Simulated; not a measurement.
WSBr4 — S-33 NMR of the central transition

Cell: an entry of the Crystallography Open Database (COD), ions relaxed with PBE at fixed cell.

```cif
data_WSBr4
_symmetry_space_group_name_H-M 'P2_1/c'
_symmetry_Int_Tables_number 14
_cell_length_a 9.6420
_cell_length_b 6.0240
_cell_length_c 12.7760
_cell_angle_alpha 90.000
_cell_angle_beta 109.170
_cell_angle_gamma 90.000
loop_
_atom_site_label
_atom_site_type_symbol
_atom_site_symmetry_multiplicity
_atom_site_Wyckoff_symbol
_atom_site_fract_x
_atom_site_fract_y
_atom_site_fract_z
W W 4 e 0.7633 0.0593 0.9558
S S 4 e 0.6110 0.2821 0.9828
Br9 Br 4 e 0.6056 0.7857 0.8285
Br13 Br 4 e 0.9930 0.2446 0.0776
Br17 Br 4 e 0.8066 0.2351 0.7962
Br21 Br 4 e 0.7912 0.7891 0.1068
```

One atom of each set is listed.

All values are calculated (DFT, r2SCAN, plane waves and PAW, scalar-relativistic, 500 eV cutoff, Γ-centred 3×5×3 k-points, Fermi–Dirac smearing 0.02 eV), not measured.

S-33 has I = 3/2 and Q = -69.40 mb (Pyykkö 2018); at 16.4 T its Larmor frequency is ν₀ = 53.7 MHz. Only the quadrupole interaction is simulated: positions count from each site's isotropic chemical shift, and shift anisotropy, dipolar and J coupling are left out.

Simulated pattern of one S site (static powder, Gaussian broadening 10 kHz):

```
offset (kHz)  height
      -279.4       0
      -260.5      15
      -241.6      44
      -222.7      47
      -203.8      51
      -184.9      55
      -166.0      61
      -147.1      70
      -128.2      93
      -109.2      88
       -90.3      70
       -71.4      64
       -52.5      61
       -33.6      59
       -14.7      59
         4.2      54
        23.1      49
        42.0      55
        60.9      68
        79.8     100
        98.7      57
       117.6      44
       136.5      14
       155.4       0
```

Task: Which |C_Q| and η does the pattern imply?

Result: The pattern spans 391 kHz before broadening and its centre of gravity is at -59.2 kHz, which fixes P_Q; the places of the horns and steps fix η. That gives P_Q = 11.3 MHz, |C_Q| = 11.0 MHz and η = 0.36. The sign of C_Q can't be read from the pattern.

At S V_zz points along its bond to W (within 3°).

The largest force is 0.5 eV/Å, so the atoms aren't at the calculated equilibrium and relaxing them would move these values. Without spin–orbit coupling the gradients at and beside W can be off by some per cent, at some sites by more.

Run time: the run behind this (24 atoms in its input) took 1.8 min of wall time on one thread of Intel Xeon 6975P-C (Granite Rapids). The command was `dft run input.yaml --threads 1 --pin off --max-ram 3072MiB --backend cpu --events-out ev --progress --plain --runs-dir out`. The host was shared with other jobs. The program was a development build.
